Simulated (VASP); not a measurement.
Crystal: GeSe.

```
CELL_PARAMETERS angstrom
1.93500 1.11717 3.33667
-1.93500 1.11717 3.33667
0.00000 -2.23435 3.33667
ATOMIC_POSITIONS crystal
Ge 0.00778 0.00778 0.00778
Se 0.47122 0.47122 0.47122
```

The cell was built by a generator and needn't be a form met in nature.

```yaml
Program: VASP 6.6.1
Task: relaxation of cell and atoms
Functional: PBE
Potentials_or_basis: VASP PAW PBE potentials, release 64 (Ge, Se)
Cutoff: 300 eV
k_mesh: 5 × 5 × 4
Occupations: gaussian, width 0.03 eV
Spin: no spin polarisation
```

At the start: pressure 6.1 GPa; volume 21.64 Å³/atom.

Where does the relaxation end?

Over 5 steps the energy falls by 37.7 meV/atom and the volume is 23.57 Å³/atom (+8.9 %); space group R3m (No. 160, to 0.05 Å).

Step by step:
| step | energy change (eV) | largest force (eV/Å) | pressure (GPa) | volume (Å³) |
| --- | --- | --- | --- | --- |
| 1 | 0.0000 | 0.4644 | 6.07 | 43.28 |
| 2 | -0.0664 | 0.1458 | -1.69 | 48.62 |
| 3 | -0.0754 | 0.0103 | 0.03 | 47.13 |
| 4 | -0.0754 | 0.0180 | -0.07 | 47.21 |
| 5 | -0.0754 | 0.0088 | 0.02 | 47.14 |

Final structure:
```
CELL_PARAMETERS angstrom
1.99338 1.15088 3.42473
-1.99338 1.15088 3.42473
0.00000 -2.30176 3.42473
ATOMIC_POSITIONS crystal
Ge 0.00617 0.00617 0.00617
Se 0.47283 0.47283 0.47283
```

Caveat: the k mesh is coarse (spacing up to 0.49 Å⁻¹), so the values aren't converged.

Time and hardware: the PBE cell relaxation behind this (2 atoms in its input) took 10 s of wall time on one MPI rank of Intel Xeon 6975P-C (Granite Rapids). The command was `mpirun -np 1 vasp_std > vasp.out`. The host was shared, so the time is rough.
